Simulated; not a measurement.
Li₃Bi: frozen-core PAW against all-electron methods

```yaml
crystal:
  lattice:
    - [0.00000, 3.36370, 3.36370]
    - [3.36370, 0.00000, 3.36370]
    - [3.36370, 3.36370, 0.00000]
  atoms:
    - { symbol: Bi, position: [0.00000, 0.00000, 0.00000] }
    - { symbol: Li, position: [0.50000, 0.50000, 0.50000] }
    - { symbol: Li, position: [0.25000, 0.25000, 0.25000] }
    - { symbol: Li, position: [0.75000, 0.75000, 0.75000] }
```

Atoms are numbered in the order listed.

The structure comes from a relaxation in the same program, started in the D03 type, and has space group Fm-3m. Whether it is a known phase or the ground state wasn't checked.

No spin–orbit coupling, which matters for the heavy atoms here.

Levels of theory: DFT, PBE, PAW with the program's default frozen-core files, scalar-relativistic; DFT, PBE, all-electron PAW with datasets made for the crystal, scalar-relativistic; DFT, PBE, all-electron LAPW, scalar-relativistic.

For PAW: a Γ-centred 11×11×11 k mesh, Fermi–Dirac smearing of 0.08 eV, cutoff 420 eV, no spin polarisation. The crystal-made all-electron datasets (AE datasets) take a cutoff of 260 eV at this cell. LAPW targets a basis error of 1 meV/atom. The runs share mesh, smearing and spin set-up. Plane-wave (PAW) pressures include the program's estimate of the Pulay term.

Stress and pressure are positive in compression.

Levels count from the top of the valence band.

```json
{"quantity": "pressure (GPa)", "PAW": "-0.05", "AE datasets": "-0.04", "LAPW": "-0.04"}
{"quantity": "band gap (eV)", "PAW": "0.375", "AE datasets": "0.376", "LAPW": "0.376"}
{"quantity": "highest filled level at X (eV)", "PAW": "-2.154", "AE datasets": "-2.154", "LAPW": "-2.154"}
{"quantity": "lowest empty level at X (eV)", "PAW": "0.375", "AE datasets": "0.376", "LAPW": "0.376"}
{"quantity": "highest filled level at U (eV)", "PAW": "-1.778", "AE datasets": "-1.778", "LAPW": "-1.778"}
{"quantity": "lowest empty level at U (eV)", "PAW": "1.164", "AE datasets": "1.165", "LAPW": "1.165"}
{"quantity": "highest filled level at Γ (eV)", "PAW": "-0.008", "AE datasets": "-0.008", "LAPW": "-0.008"}
{"quantity": "lowest empty level at Γ (eV)", "PAW": "0.925", "AE datasets": "0.926", "LAPW": "0.926"}
```

PAW's pressure differs from the LAPW value by about 0.01 GPa or less. Datasets made for the crystal and LAPW share parts of one code, so their agreement isn't an independent check.

Time and hardware: 3 timed runs behind this (inputs of 4 atoms) took 11 to 24 s of wall time each, on one thread (processor not recorded). The program was a development build.
